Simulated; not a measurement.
Method: DFT PBE, scalar-relativistic, plane waves, PAW. All cells share a 420 eV cutoff and Γ-centred k meshes spaced at most about 0.3 Å⁻¹ (about 0.25 or finer for metals, 2π included). No spin polarisation.

These are static total energies at zero pressure.

Question: Which of these relaxed structures of MoW3 is the lowest in energy?
A.

```cif
data_structure
_symmetry_space_group_name_H-M 'P6_3/mmc'
_symmetry_Int_Tables_number 194
_cell_length_a 4.5238
_cell_length_b 4.5238
_cell_length_c 7.7499
_cell_angle_alpha 90.000
_cell_angle_beta 90.000
_cell_angle_gamma 120.000
_cell_volume 137.35
loop_
_atom_site_label
_atom_site_type_symbol
_atom_site_symmetry_multiplicity
_atom_site_Wyckoff_symbol
_atom_site_fract_x
_atom_site_fract_y
_atom_site_fract_z
_atom_site_occupancy
Mo1 Mo 2 c 0.33333 0.66667 0.25000 1
W1 W 2 b 0.00000 0.00000 0.25000 1
W2 W 4 f 0.33333 0.66667 0.57026 1
```

B.

```cif
data_structure
_symmetry_space_group_name_H-M 'Pm-3n'
_symmetry_Int_Tables_number 223
_cell_length_a 5.0702
_cell_length_b 5.0702
_cell_length_c 5.0702
_cell_angle_alpha 90.000
_cell_angle_beta 90.000
_cell_angle_gamma 90.000
_cell_volume 130.34
loop_
_atom_site_label
_atom_site_type_symbol
_atom_site_symmetry_multiplicity
_atom_site_Wyckoff_symbol
_atom_site_fract_x
_atom_site_fract_y
_atom_site_fract_z
_atom_site_occupancy
Mo1 Mo 2 a 0.00000 0.00000 0.00000 1
W1 W 6 c 0.00000 0.50000 0.25000 1
```

C.

```cif
data_structure
_symmetry_space_group_name_H-M 'P4/nmm:1'
_symmetry_Int_Tables_number 129
_cell_length_a 3.1805
_cell_length_b 3.1805
_cell_length_c 12.6950
_cell_angle_alpha 90.000
_cell_angle_beta 90.000
_cell_angle_gamma 90.000
_cell_volume 128.42
loop_
_atom_site_label
_atom_site_type_symbol
_atom_site_symmetry_multiplicity
_atom_site_Wyckoff_symbol
_atom_site_fract_x
_atom_site_fract_y
_atom_site_fract_z
_atom_site_occupancy
Mo1 Mo 2 c 0.50000 0.00000 0.06207 1
W1 W 2 c 0.00000 0.50000 0.68804 1
W2 W 2 c 0.50000 0.00000 0.81358 1
W3 W 2 c 0.00000 0.50000 0.43737 1
```

Answer: C. The next of these, B, lies 100 meV/atom higher. Forms: C P4/nmm; B A15 type, Pm-3n; A Na3As type, P6_3/mmc. Counting all near atoms (those within 1.25 times the shortest distance at each site; a plus sign parts nearer from farther groups; a slash parts the counts of unlike sites): C has Mo 8+6, W 8+6; B has Mo 12, W 2+12; A has Mo 5+6, W 3+6/1+10. All come from invented guesses. The lowest form computed isn't among them: it has the BiF3 (D0_3) type, space group Fm-3m (No. 225), 16.0 Å³/atom and lies 7 meV/atom below the best shown.

These runs have no spin–orbit coupling, which can matter for W. Cells relaxed within their symmetry can be saddle points. Some structure types and database cells were kept out of the candidates from the start, so a known form may be missing.
